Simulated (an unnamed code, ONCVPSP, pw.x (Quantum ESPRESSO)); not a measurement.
**What a changed setting does to a pw.x run (fcc Mo)**

Potential: optimised norm-conserving Vanderbilt (ONCV), ONCVPSP 4.0.1.1 (patched build), LDA (Perdew-Wang 92); core [Ar] 3d10, reference 4s2 4p6 4d5 5s1; waves: 4s+5s: rc 1.75 bohr, ncon 4, nbas 8, qcut 8.1 1/bohr, 2 projectors; 4p: rc 2.05 bohr, ncon 3, nbas 7, qcut 6.2 1/bohr, 2 projectors, debl 2.1 Ha; 4d: rc 2.65 bohr, ncon 4, nbas 8, qcut 6.5 1/bohr, 2 projectors, debl 2.9 Ha; local part: polynomial inside 1.35 bohr (lpopt 5, dvloc0 6 Ha); core correction: none.

The reference run (k-mesh 14³, cutoffs 60/240 Ry, Fermi–Dirac 0.01 Ry, mixing_beta 0.4, conv_thr 1e-9, no spin) gives 1.87 GPa at 15.256 Å³/atom, where all-electron LAPW gives 0.23 GPa. This run, with its own iteration cap, changes conv_thr to 1e-18, a wrong or extreme entry chosen on purpose.

```
&control
  calculation='scf', prefix='x', pseudo_dir='./', outdir='./tmp', tstress=.true., disk_io='none'
/
&system
  ibrav=0, nat=1, ntyp=1, ecutwfc=60, ecutrho=240, nbnd=15,
  occupations='smearing', smearing='fd', degauss=0.01
/
&electrons
  conv_thr=1e-18, mixing_beta=0.4, electron_maxstep=70
/
ATOMIC_SPECIES
Mo 1.0 Mo.UPF
CELL_PARAMETERS angstrom
  0.00000000 1.96850669 1.96850669
  1.96850669 0.00000000 1.96850669
  1.96850669 1.96850669 0.00000000
ATOMIC_POSITIONS crystal
Mo 0.0000 0.0000 0.0000
K_POINTS automatic
14 14 14 0 0 0
```

```bash
pw.x < Mo.scf.in > Mo.scf.out
```

**Question.** How does the run end?

**Answer.** It converges in 15 iterations; the free energy moves by +0.0 meV/atom and the pressure by +0.00 GPa. The result is that of the reference run.

```
Message from routine setup:
     using ibrav=0 with symmetry is DISCOURAGED, use correct ibrav instead
     lattice parameter (alat)  =       5.2608  a.u.
     unit-cell volume          =     102.9526 (a.u.)^3
     number of electrons       =        14.00
     number of Kohn-Sham states=           15
     kinetic-energy cutoff     =      60.0000  Ry
     charge density cutoff     =     240.0000  Ry
     scf convergence threshold =      1.0E-18
     Exchange-correlation= SLA  PW   NOGX NOGC
     number of k points=   104  Fermi-Dirac smearing, width (Ry)=  0.0100
     iteration #  1     ecut=    60.00 Ry     beta= 0.40
     total energy              =    -136.57459726 Ry
     estimated scf accuracy    <       0.09733989 Ry
     iteration #  2     ecut=    60.00 Ry     beta= 0.40
     total energy              =    -136.57822152 Ry
     estimated scf accuracy    <       0.01042560 Ry
     iteration #  3     ecut=    60.00 Ry     beta= 0.40
     total energy              =    -136.57943837 Ry
     estimated scf accuracy    <       0.00062209 Ry
     [... 9 iterations left out ...]
     iteration # 13     ecut=    60.00 Ry     beta= 0.40
     total energy              =    -136.57948439 Ry
     estimated scf accuracy    <          1.7E-16 Ry
     iteration # 14     ecut=    60.00 Ry     beta= 0.40
     total energy              =    -136.57948439 Ry
     estimated scf accuracy    <          8.7E-18 Ry
     iteration # 15     ecut=    60.00 Ry     beta= 0.40
     the Fermi energy is    21.3532 ev
!    total energy              =    -136.57948439 Ry
     estimated scf accuracy    <          1.9E-19 Ry
     smearing contrib. (-TS)   =      -0.00532993 Ry
     The total energy is F=E-TS. E is the sum of the following terms:
     one-electron contribution =     -17.70412044 Ry
     hartree contribution      =      17.45282609 Ry
     xc contribution           =     -15.53686295 Ry
     ewald contribution        =    -120.78599716 Ry
     convergence has been achieved in  15 iterations
          total   stress  (Ry/bohr**3)                   (kbar)     P=       18.77
     Message from routine punch:
     Nothing written, as per user request (disk_io='none')
```

The run took about 33 s on one core of a shared host (Neoverse-N1, 64 threads, 124 GiB, load 55).

The version of Quantum ESPRESSO was 7.5.
